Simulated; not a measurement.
# PtSb (zincblende): a single-point run

Aim: a sound single-point run of PtSb (zincblende). The structure is shown as the input types it.

Computed with an electronic-structure code (DFT r2SCAN, scalar-relativistic, plane waves, PAW, unless a step's input says otherwise).

2 further runs of the same task are left out: 1 that didn't finish, 1 set aside as unsound or not needed. Runs told in other sessions of the task aren't counted.

## 1. The structure to begin with

Symmetry: F-43m, No. 216, cubic system. Conventional cell: a = 5.949 Å, b = 5.949 Å, c = 5.949 Å, α = 90.00°, β = 90.00°, γ = 90.00°. Pt (site symmetry -43m) is surrounded by 4 Sb at 2.58 Å. Around Sb (site symmetry -43m) lie 4 Pt at 2.58 Å.

Structure file:

```
CELL_PARAMETERS angstrom
0.00000 2.97448 2.97448
2.97448 0.00000 2.97448
2.97448 2.97448 0.00000
ATOMIC_POSITIONS crystal
Pt 0.00000 0.00000 0.00000
Sb 0.25000 0.25000 0.25000
```

## 2. Running it

input.yaml reads:

```yaml
crystal:
  lattice:
    - [0.0, 2.9744776268, 2.9744776268]
    - [2.9744776268, 0.0, 2.9744776268]
    - [2.9744776268, 2.9744776268, 0.0]
  atoms:
    - { symbol: Pt, position: [0.0, 0.0, 0.0] }
    - { symbol: Sb, position: [0.25, 0.25, 0.25] }
basis:
  ecutwfc: 500
  ecutrho_ratio: 4
kpoints:
  mp_grid: { grid: [1, 1, 1] }
hamiltonian:
  xc: r2scan
scf:
  occupations: { method: gaussian, width: 0.05 }
  max_iter: 75
output:
  forces: true
  stress: true
```

On the command line:

```console
$ dft run input.yaml --threads 2 --pin off --max-ram 2662MiB --backend cpu --events-out ev --progress --plain --runs-dir out
```

**Question.** How will this run end, and is anything wrong with its input?

The run converged and reported no error. It gives a pressure of 50 GPa, which is large; a structure far from rest gives such values too, whatever the setting.

In the input, kpoints.mp_grid.grid is [1, 1, 1]. One k-point can't sample the Brillouin zone of so small a cell.

Run again and compare: set kpoints.mp_grid.grid to [10, 10, 10].

Of two timed runs behind this (inputs of 2 atoms), the shorter took 2.1 s of wall time and the longer 4.8 s, on 2 threads of Arm Neoverse V2. For example: r2SCAN single point, 4.8 s. The hosts were shared, so the times are rough. The program was a development build.
